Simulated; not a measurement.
# GdP in the PbO-type structure

The computed numbers are results of PBE+U (U_eff = 6 eV on Gd 4f), scalar-relativistic (collinear spin) in a plane-wave PAW code at 420 eV, Γ-centred 6×6×10 mesh, 0.05 eV Gaussian smearing. The datasets are the program's generated set soft_2.

```cif
data_structure
_symmetry_space_group_name_H-M 'P 1'
_symmetry_Int_Tables_number 1
_cell_length_a 5.0723
_cell_length_b 5.0723
_cell_length_c 3.4559
_cell_angle_alpha 90.000
_cell_angle_beta 90.000
_cell_angle_gamma 90.000
_cell_volume 88.91
loop_
_atom_site_label
_atom_site_type_symbol
_atom_site_fract_x
_atom_site_fract_y
_atom_site_fract_z
_atom_site_occupancy
Gd1 Gd 0.50000 0.00000 0.35982 1
Gd2 Gd 0.00000 0.50000 0.64018 1
P1 P 0.00000 0.00000 0.00000 1
P2 P 0.50000 0.50000 0.00000 1
```

This is a trial structure: such lanthanide and actinide compounds mostly take the rock-salt structure.

The geometry is fixed. Moments are started on Gd in several ways. Signs follow the order of those atoms. q is the propagation vector of an order in a doubled cell, in units of this cell's reciprocal vectors; doubled cells take an equivalent mesh or are counted from a ferromagnetic run in the same cell, unless said otherwise. Energies count from the first row, the state in which the cell was relaxed.

The starts:
- ferromagnetic
- no spin polarisation
- antiferromagnetic in the cell, signs +-
- antiparallel, q = (0, 0, 1/2), signs ++--
- antiparallel, q = (0, 1/2, 0), signs ++--
- antiparallel, q = (0, 1/2, 1/2), signs ++--

Problem. Which start ends lowest?

Solution. Lowest: ferromagnetic.

```
                                      start  largest typed moment (μB)  ΔE (meV/atom)  gap on the mesh (eV)  P (GPa)  final spin moments (μB)
                              ferromagnetic                      7.76*            0.0                 metal      0.0         Gd 7.05; P -0.12
                       no spin polarisation                       0.00         5300.9                 metal      0.8                     none
    antiferromagnetic in the cell, signs +-                      7.00*            5.7                 metal      0.0           Gd 7.03, -7.03
  antiparallel, q = (0, 0, 1/2), signs ++--                      7.00*            3.6                 metal      0.0           Gd 7.05, -7.05
  antiparallel, q = (0, 1/2, 0), signs ++--                      7.00*            2.2                 metal      0.0           Gd 7.05, -7.05
antiparallel, q = (0, 1/2, 1/2), signs ++--                      7.00*            7.1                 metal      0.0           Gd 7.03, -7.03
```

A star marks runs that didn't start from the typed moments alone: they went on from the state of an earlier run.

The next distinct energy lies only 2.2 meV/atom above the lowest at one geometry; relaxing each state, or a finer mesh, could change the order.

The program noted a lower state or an instability beside: antiferromagnetic in the cell, signs +-; antiparallel, q = (0, 0, 1/2), signs ++--; antiparallel, q = (0, 1/2, 0), signs ++--; antiparallel, q = (0, 1/2, 1/2), signs ++--. The lower rows of the table may be what it saw.

The atoms aren't at rest in: no spin polarisation (forces up to 0.34 eV/Å), so relaxing would lower that row.

The row without spin polarisation prices the pairing of the open shell's electrons, in one of several fillings that the shell can take under U, not a magnetic ordering energy.

Only orders that fit these small cells were tried, so the real crystal's order may be another.

Hund's first rule gives Gd³⁺ with 7 f electrons 7 unpaired spins, a spin moment of 7 μB; the run has 7.05 μB on Gd (atomic spheres) and 7.04 f electrons on orthogonalised orbitals. The moment is close to the ion's, so in this run the shell is localised and nearly fully polarised.

 Scalar-relativistic only: spin–orbit splittings of the heavy atoms' levels are missing. Site moments are of spin, integrated over atomic spheres.

Cost: 8 of the runs behind this (inputs of 4 to 8 atoms) needed 14 to 81 s of wall time each (median 46 s), on 2 threads of Arm Neoverse V2. Among them: PBE+U single point (6 runs, 4 to 8 atoms), 14 to 81 s each; PBE+U fixed-volume relaxation (4 atoms), 54 s. Launch command: `dft run input.yaml --threads 2 --pin off --max-ram 2662MiB --backend cpu --events-out ev --progress --plain --runs-dir out`. The times give a sense of scale, and aren't a controlled comparison. The hosts were shared with other jobs. The program was a development build.
